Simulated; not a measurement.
All numbers below come from an electronic-structure code, DFT PBE, scalar-relativistic, plane waves, PAW. Cutoff 420 eV, Γ-centred 8×8×8 mesh (8-atom cell), Gaussian smearing of 0.02 eV, no spin polarisation.

Energies over the elements count from the elements' standard structures at the same level (O₂ as a molecule), with no fitted energy shifts.

Question: Propose a candidate for a tetragonal semiconductor made of O, S and Zn, with a gap near 1.3 eV, a formation energy near −0.92 eV/atom and about 18 Å³ per atom, in a cell of 8 atoms.

Answer: Zn₄S₃O, space group I-42m (No. 121). Zn is surrounded by 1 O at 2.04 Å and 3 S at 2.34–2.37 Å; around S on a site of symmetry -4 lie 4 Zn at 2.34 Å; S on a site of symmetry -42m has 4 Zn at 2.37 Å; O is surrounded by 4 Zn at 2.04 Å.

Space group I-42m (No. 121). a = 5.245 Å, b = 5.245 Å, c = 10.399 Å, α = 90.00°, β = 90.00°, γ = 90.00°
```tsv
atom	site	symmetry	x	y	z
Zn	8i	..m	0.2764	0.2764	0.3852
S	4d	-4..	0.5000	0.0000	0.2500
S	2b	-42m	0.5000	0.5000	0.0000
O	2a	-42m	0.0000	0.0000	0.0000
```

* Volume per atom: 17.88 Å³
* Density: 4.34 g/cm³
* Energy over the elements: −0.923 eV/atom
* Gap on the 8×8×8 mesh of the 8-atom cell: 1.34 eV

It was reached by relaxing an invented guess, and it needn't be the stable form of this composition. The answer needn't be unique; the calculation gave this one.

Kohn–Sham gaps at this level usually fall short of measured ones. The reference form of S is held partly by dispersion forces, which this level lacks. A later test with randomly moved atoms came back to the same energy, though modes that don't fit the test's cell weren't probed.

Wall time of the runs with 8 atoms in the input, where recorded: PBE single point, 13 s; PBE cell relaxation (2 runs), 55 to 88 s each. They ran on one thread of Intel Xeon Platinum 8488C (Sapphire Rapids). Launch command: `dft run input.yaml --threads 1 --pin off --max-ram 2560MiB --backend cpu --events-out ev --progress --plain --runs-dir out`. Each time covers all that its run computed. The hosts were shared with other jobs. The program was a development build.
